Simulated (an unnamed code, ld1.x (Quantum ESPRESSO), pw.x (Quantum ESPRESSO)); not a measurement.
**From atom to crystal: ultrasoft potential for manganese (Mn)**

Mn, ultrasoft, made with ld1.x (Quantum ESPRESSO) 7.5 (LDA (PW92), scalar-relativistic). Core [Ar], reference 3d5 4s2 4p0. Waves: 4s (bound): rcut 2.35, rcutus 3.00 bohr; 4s channel at 4.35 Ry: rcut 2.35, rcutus 3.00 bohr; 4p (bound, empty): rcut 3.55, rcutus 3.95 bohr; 4p channel at 0.35 Ry: rcut 3.55, rcutus 3.95 bohr; 3d (bound): rcut 1.20, rcutus 1.30 bohr; 3d channel at 0.05 Ry: rcut 1.20, rcutus 1.30 bohr. Local part: all-electron potential smoothed inside 1.80 bohr (lloc = -2). Core correction: Bessel-smoothed model core inside 1.25 bohr. Augmentation charge: PSQ, inside the norm-conserving radii.

Atomic tests: cutoffs needed: 60 Ry and 110 Ry (the cutoffs (Ry, on a coarse ladder) from which the occupation-weighted sum of valence levels, in a spherical-Bessel basis at the reference potential, stays within 10 and 1 mRy of its value at 400 Ry); ghost test: no extra level below or beside the all-electron valence levels (s, p, d, f tested) (spherical-Bessel basis up to 400 Ry, 20 bohr box); configuration tests: 1 of 9 tests not solved or not reliable.

Crystal test: bcc Mn in pw.x 7.5, no spin, 17³ k-points, Fermi–Dirac smearing 0.01 Ry, cutoffs 135/900 Ry. The reference is all-electron LAPW (unnamed code) with the same functional, mesh and smearing; V0 and B0 come from Birch–Murnaghan fits to the pressures at five volumes. Errors are pseudo minus all-electron; Δ is the rms difference of the E(V) curves that follow from these fits, minima aligned, over ±6 % about the mean V0. Mesh and smearing are coarse, so the numbers serve the comparison and aren't converged zero-temperature values; the lattice is a test structure that the element need not adopt. Spin polarisation and strong correlation are left out, which matters for this element.

All-electron: a0 = 2.727 Å (V0 = 10.14 Å³/atom), B0 = 324.0 GPa.

Task: How far does the potential miss the all-electron equation of state?

Result: mean pressure error (GPa): +20.54. The pressure does not cross zero within the volumes sampled, so no fit is given. The largest radius (3.95 bohr) exceeds half the bond length (2.23 bohr), so the spheres overlap, which is one possible source of error among others. This is a poor potential for the solid. Atomic configuration tests: 1 of 9 tests not solved or not reliable.

| V (Å³/atom) | P all-electron (GPa) | P pseudo (GPa) |
| --- | --- | --- |
| 9.631 | 18.89 | 40.37 |
| 9.885 | 8.92 | 29.97 |
| 10.138 | 0.21 | 20.80 |
| 10.391 | -7.39 | 12.69 |
| 10.645 | -14.02 | 5.46 |

Task: At the middle volume, how do free energy and pressure move when the wave cutoff is lowered (ecutrho held at 900 Ry)?

Result:

```csv
cutoff (Ry),shift of F (meV/atom),shift of P (GPa)
61,+93.2,-9.12
81,+44.5,-1.35
108,+2.3,-0.28
```

The run at the middle volume (165 k-points, 7 iterations) took about 32 s on one core of a shared host (Neoverse-V2, 96 threads, 742 GiB, load 50).
